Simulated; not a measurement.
Stackings of close-packed layers of InP (tetrahedral net, letters for double layers), each relaxed to a stress under 0.05 GPa; h and k mark layers whose two neighbours have the same or different letters; energies count from the stacking AB (P6_3mc).

Theory: DFT PBE, scalar-relativistic, plane waves, PAW.

Plane waves to 420 eV, a k mesh through Γ of 12×12×2 on the computed 12-atom cell and Gaussian smearing (0.02 eV); no spin polarisation.

Start (ABCACB (hkkhkk)):

```
CELL_PARAMETERS angstrom
4.20656 0.00000 0.00000
-2.10328 3.64299 0.00000
0.00000 0.00000 20.70941
ATOMIC_POSITIONS crystal
In 0.00000 0.00000 0.00000
P 0.00000 0.00000 0.12500
In 0.33333 0.66667 0.16667
P 0.33333 0.66667 0.29167
In 0.66667 0.33333 0.33333
P 0.66667 0.33333 0.45833
In 0.00000 0.00000 0.50000
P 0.00000 0.00000 0.62500
In 0.66667 0.33333 0.66667
P 0.66667 0.33333 0.79167
In 0.33333 0.66667 0.83333
P 0.33333 0.66667 0.95833
```

Problem. Relax it.

Solution. The free energy falls by 0 meV/atom.

- excess energy (meV/atom): -3.8
- spacing of like layers (Å): 3.444
- a (Å): 4.211
- gap on the mesh (eV): 0.46

Relaxed structure:
```
CELL_PARAMETERS angstrom
4.21142 0.00000 0.00000
-2.10571 3.64719 0.00000
0.00000 0.00000 20.66498
ATOMIC_POSITIONS crystal
In 0.00000 0.00000 0.99998
P 0.00000 0.00000 0.12521
In 0.33333 0.66667 0.16679
P 0.33333 0.66667 0.29163
In 0.66667 0.33333 0.33328
P 0.66667 0.33333 0.45811
In 0.00000 0.00000 0.49998
P 0.00000 0.00000 0.62521
In 0.66667 0.33333 0.66679
P 0.66667 0.33333 0.79163
In 0.33333 0.66667 0.83328
P 0.33333 0.66667 0.95811
```

It took 8.4 min on 1 thread of Arm Neoverse V1, with other jobs on the host, peak memory 0.81 GiB.